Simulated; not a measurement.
# YP (CsCl type): other levels of theory at one geometry

The task here is to estimate one member of a computed series from the others.

Computed with an electronic-structure code (DFT at several levels, plane waves, PAW, unless a step's input says otherwise).

## The structure to begin with

Symmetry: Pm-3m, No. 221, cubic system. Conventional cell: a = 3.473 Å, b = 3.473 Å, c = 3.473 Å, α = 90.00°, β = 90.00°, γ = 90.00°. Y (site symmetry m-3m) has 8 P at 3.01 Å in its first shell of neighbours. P (site symmetry m-3m) is surrounded by 8 Y at 3.01 Å.

Structure file:

```cif
data_structure
_symmetry_space_group_name_H-M 'P 1'
_symmetry_Int_Tables_number 1
_cell_length_a 3.4733
_cell_length_b 3.4733
_cell_length_c 3.4733
_cell_angle_alpha 90.000
_cell_angle_beta 90.000
_cell_angle_gamma 90.000
_cell_volume 41.90
loop_
_atom_site_label
_atom_site_type_symbol
_atom_site_fract_x
_atom_site_fract_y
_atom_site_fract_z
_atom_site_occupancy
Y1 Y 0.00000 0.00000 0.00000 1
P1 P 0.50000 0.50000 0.50000 1
```

An earlier run at PBE left this cell at 20.951 Å³/atom and -0.04 GPa (10×10×10 mesh), no gap.

Levels to run: PBE+SOC; r²SCAN; PBEsol; LDA. Hardware: 2 threads of Arm Neoverse V2, shared host.

Set-up of the first run:

input.yaml

```yaml
crystal:
  lattice:
    - [3.4732967967, 0.0, 0.0]
    - [0.0, 3.4732967967, 0.0]
    - [0.0, 0.0, 3.4732967967]
  atoms:
    - { symbol: "Y", position: [0.0, 0.0, 0.0] }
    - { symbol: P, position: [0.5, 0.5, 0.5] }
basis:
  ecutwfc: 420
  ecutrho_ratio: 4
kpoints:
  mp_grid: { grid: [10, 10, 10] }
hamiltonian:
  xc: pbe
scf:
  occupations: { method: gaussian, width: 0.05 }
output:
  forces: true
  stress: true
  eigenvalues: true
  populations: true
  dos: { projected: true, de: 0.02 }
  write_density: true
  write_potential: true
  elf: true
  volumetric_format: npy
magnetization:
  noncollinear: true
  spin_orbit: true
```

Started as:

```sh
> dft run input.yaml --threads 2 --pin off --max-ram 2662MiB --backend cpu --events-out ev --progress --plain --runs-dir out
```

Steps of the session up to this table: PBE+SOC; r²SCAN; PBEsol; LDA.

One of the session's tables, all rows but one given; the rest of the session is left out.

| level | pressure (GPa) |
| --- | --- |
| PBE | 0.0 |
| LDA | -5.5 |
| PBEsol | -3.3 |
| PBE+SOC | 0.0 |
| r²SCAN | ? |

Estimate the missing values for r²SCAN.

The run gave: pressure (GPa): 0.2. In the column «pressure (GPa)» it is the highest.

The pressure runs from -5.5 GPa (LDA) to 0.2 GPa (r²SCAN); a negative pressure means that level wants a smaller cell, a positive one a larger cell. Total energies of different levels have different zeros and can't be compared.

Wall-clock times with 2 atoms in the input: LDA single point, 1 s; PBEsol single point, 1.1 s; r2SCAN single point, 2.9 s; PBE single point with spin-orbit coupling, 6 s; PBE single point, 6.3 s. They ran on 2 threads of Arm Neoverse V2. Each time covers all that its run computed. The machines were shared, so the times are rough. The program was a development build.
